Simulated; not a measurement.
This guess for In2SbAs is about to be relaxed.

```
In Sb As
1.0
     5.69919    0.00000    0.00000
     0.00000    5.92236    0.00000
     0.00000    0.00000    3.11031
In Sb As
2 1 1
Direct
  0.00000 0.00000 0.00000
  0.00000 0.50000 0.00000
  0.50000 0.00000 0.25000
  0.50000 0.50000 0.25000
```

Method: DFT PBE, scalar-relativistic, plane waves, PAW. Cutoff 420 eV, Gaussian smearing, Γ-centred meshes. Cell and atoms relax on a converged mesh. In metals the finer mesh still leaves noise of several meV/atom or more. The steps can't lower the symmetry of their start. No spin polarisation.

A guess keeps its type if space group and coordination stay and the shape of the cell changes little (axis ratios within about 15 %, angles within 6°); the volume may change.

Task: Does it keep its structure type, or change into something else?

Result: It doesn't keep its type. The symmetry stays Pmm2 (No. 25). The volume per atom shrinks by 0.7 %, from 26.2 to 26.1 Å³. The shortest distance goes from 2.95 Å (In–As and In–Sb) to 2.89 Å (Sb–As). Counting neighbours within 15 % of an atom's shortest distance, the start has As 6, In 6, Sb 6 and the end As 6, In 8, Sb 6. In detail, at the end around In on its first site lie 2 Sb at 3.05 Å and 6 In at 3.09–3.28 Å; Sb is surrounded by 2 As at 2.89 Å, 2 In at 3.05 Å and 2 Sb at 3.09 Å; As is surrounded by 2 Sb at 2.89 Å, 2 In at 2.98 Å and 2 As at 3.09 Å; 1 more site not described.

```cif
data_structure
_symmetry_space_group_name_H-M 'Pmm2'
_symmetry_Int_Tables_number 25
_cell_length_a 5.7168
_cell_length_b 5.8955
_cell_length_c 3.0922
_cell_angle_alpha 90.000
_cell_angle_beta 90.000
_cell_angle_gamma 90.000
_cell_volume 104.22
loop_
_atom_site_label
_atom_site_type_symbol
_atom_site_symmetry_multiplicity
_atom_site_Wyckoff_symbol
_atom_site_fract_x
_atom_site_fract_y
_atom_site_fract_z
_atom_site_occupancy
In1 In 1 a 0.00000 0.00000 0.33626 1
In2 In 1 c 0.50000 0.00000 0.85965 1
Sb1 Sb 1 b 0.00000 0.50000 0.58491 1
As1 As 1 d 0.50000 0.50000 0.71917 1
```

The last run used an 8×8×14 mesh (in the run's order of axes) for its 4-atom cell and Gaussian smearing of 0.10 eV. These runs have no spin–orbit coupling, which can matter for Sb. Symmetry constrained the relaxation, so the result can be a saddle point. Another cell of In2SbAs relaxed alike, in Pmm2, lies 24 meV/atom lower, so this cell isn't the stable form at this level.

Wall time of the runs with 4 atoms in the input, where recorded: PBE single point, 23 s; PBE cell relaxation (2 runs), 27 to 52 min each. They ran on one thread of Intel Xeon at 2.5 GHz (Skylake/Cascade Lake). Launch command: `dft run input.yaml --threads 1 --pin off --max-ram 2560MiB --backend cpu --events-out ev --progress --plain --runs-dir out`. This isn't a like-for-like benchmark. The hosts were shared with other jobs. The program was a development build.
